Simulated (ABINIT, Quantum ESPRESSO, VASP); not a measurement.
**One calculation of TePt, 3 ways**

```
Pt Te
1.0
     0.00000    3.24504    3.24504
     3.24504    0.00000    3.24504
     3.24504    3.24504    0.00000
Pt Te
1 1
Cartesian
  0.0035 0.0118 0.0065
  1.6467 1.6487 1.5764
```

The cell comes from a database or a generator and needn't be the stable form of this composition.

Atoms were shifted at random by some hundredths of an Å from the given cell, which wasn't relaxed again for these runs.

Alike in all runs: task single point; functional PBE; k mesh 7 × 7 × 7; occupations fermi-dirac, width 0.05 eV; no spin polarisation; no spin-orbit coupling. Pressure is positive in compression and, in plane waves, holds the error of the finite cutoff.

```csv
program and potentials,plane-wave cutoff (eV),notes,pressure (GPa),largest force (eV/Å),energy over the undisturbed cell (meV/atom)
"ABINIT, JTH PAW PBE v2.0",435,8 valence electrons an atom on average,-9.88,0.163,2.38
"Quantum ESPRESSO, SSSP 1.3 efficiency PBE",748,11 valence electrons an atom on average,-10.01,0.158,2.31
"VASP, PBE PAW files Pt, Te, 520 eV",520,8 valence electrons an atom on average,-10.54,0.140,-
```

Force on atom 1 (Pt), eV/Å:

```
                   program and potentials      x      y       z
                 ABINIT, JTH PAW PBE v2.0  0.063  0.049  -0.142
Quantum ESPRESSO, SSSP 1.3 efficiency PBE  0.061  0.047  -0.138
       VASP, PBE PAW files Pt, Te, 520 eV  0.054  0.041  -0.123
```

The pressure spans -10.54 (VASP, PBE PAW files Pt, Te, 520 eV) to -9.88 GPa (ABINIT, JTH PAW PBE v2.0). The cell lies far from this level's equilibrium.

The functional is the same throughout but for its coding, so the spread measures potentials, basis and numerics; runs on potential files found faulty are left out.

Wall-clock times with 2 atoms in the input: PBE single point in Quantum ESPRESSO, 4 min on one thread of Arm Neoverse V1. The hosts were shared with other jobs. The version of Quantum ESPRESSO was 7.5.
